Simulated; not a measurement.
**Which arrangement of a defect in cubic perovskite LaGaO3 is lowest?**

Calculated with an electronic-structure code (density functional theory, PAW, plane waves); no spin–orbit coupling unless a column names it. Supercell La8Ga8O24H, charge 0, a = 7.729 Å, b = 7.729 Å, c = 7.729 Å, α = 90.00°, β = 90.00°, γ = 90.00°, the single k point (¼, ¼, ¼). All starts hold the same atoms, so total energies compare directly. Each was relaxed with PBEsol in a fixed cell; other functionals are single points on PBEsol atoms.

Starts (places in fractions of the cell):
- start 1: H started midway between two neighbours at (0.375, 0.375, 0.500)
- start 2: an added H started as a split pair with a Ga atom at (0.250, 0.250, 0.250)
- start 3: H started on a Ga site and Ga started in the widest void, 2.73 Å apart at the start at (0.250, 0.250, 0.250; 0.000, 0.250, 0.000)
- start 4: H started on an O site and O started in the widest void, 1.93 Å apart at the start at (0.250, 0.250, 0.500; 0.000, 0.250, 0.500)
- start 5: H started at a second open point at (0.500, 0.750, 0.500)
- start 6: H started in the widest void at (0.250, 0.500, 0.500)
- start 7: an added H started as a split pair with an O atom at (0.250, 0.250, 0.500)

Problem. Which start is likely to end lowest, and by about how much?

Solution. PBEsol: start 7, by 0.10 eV over the next; r²SCAN: start 7, by 0.06 eV over the next; HSE06: start 7, by 0.11 eV over the next of those run.

| start | PBEsol energy above the lowest (eV) | r²SCAN energy above the lowest (eV) | HSE06 energy above the lowest (eV) | moment (μB, PBEsol) | nearest atoms at the end (Å) |
| --- | --- | --- | --- | --- | --- |
| start 1 | 0.25 | 0.71 | – | 0.9 | O 0.99, O 1.88, O 2.02, Ga 2.12 |
| start 2 | 0.21 | 0.11 | 0.20 | 1.0 | O 1.33, O 2.18, La 2.19, La 2.19 |
| start 3 | 0.10 | 0.06 | 0.11 | 1.0 | O 1.36, La 2.14, La 2.16, O 2.24 |
| start 4 | 0.20 | 0.11 | 0.18 | 1.0 | O 1.29, La 2.18, La 2.18, O 2.24 |
| start 5 | 0.20 | 0.11 | 0.18 | 1.0 | O 1.30, La 2.18, La 2.18, O 2.23 |
| start 6 | 0.20 | 0.11 | 0.18 | 1.0 | O 1.30, La 2.17, La 2.18, O 2.24 |
| start 7 | 0.00 | 0.00 | 0.00 | 1.0 | O 1.39, La 2.16, La 2.20, Ga 2.34 |

The functionals agree on the lowest. By HSE06 the Boltzmann weight of the second against the lowest is about 0.3 at 1000 K, before site counts and vibrations. In start 2, start 3, start 4 an atom moved over 1.2 Å, so the end is another structure than the start's name says.

Nearest atoms count from the first placed atom, else from the first vacant site. Each end is a point of small forces, not tested as a minimum, and a lower structure may exist that no start reached. The ideal cubic host may itself distort, and open points of one kind can be equal by symmetry.

Run times: 20 timed runs behind this (inputs of 41 atoms) took 18 s to 5.5 min of wall time each (median 96 s), on 8 threads of Arm Neoverse V1 or Intel Xeon 6975P-C. Among them: r2SCAN single point (7 runs), 18 to 48 s each; PBEsol relaxation (5 runs), 74 s to 3.3 min each; HSE06 single point (6 runs), 2.1 to 5.5 min each. Launch command: `dft run in.yaml --threads 8 --pin off --max-ram 13300MiB --runs-dir r --events-out ev --progress --plain`. This isn't a like-for-like benchmark. The machines were shared, and the program was a development build.
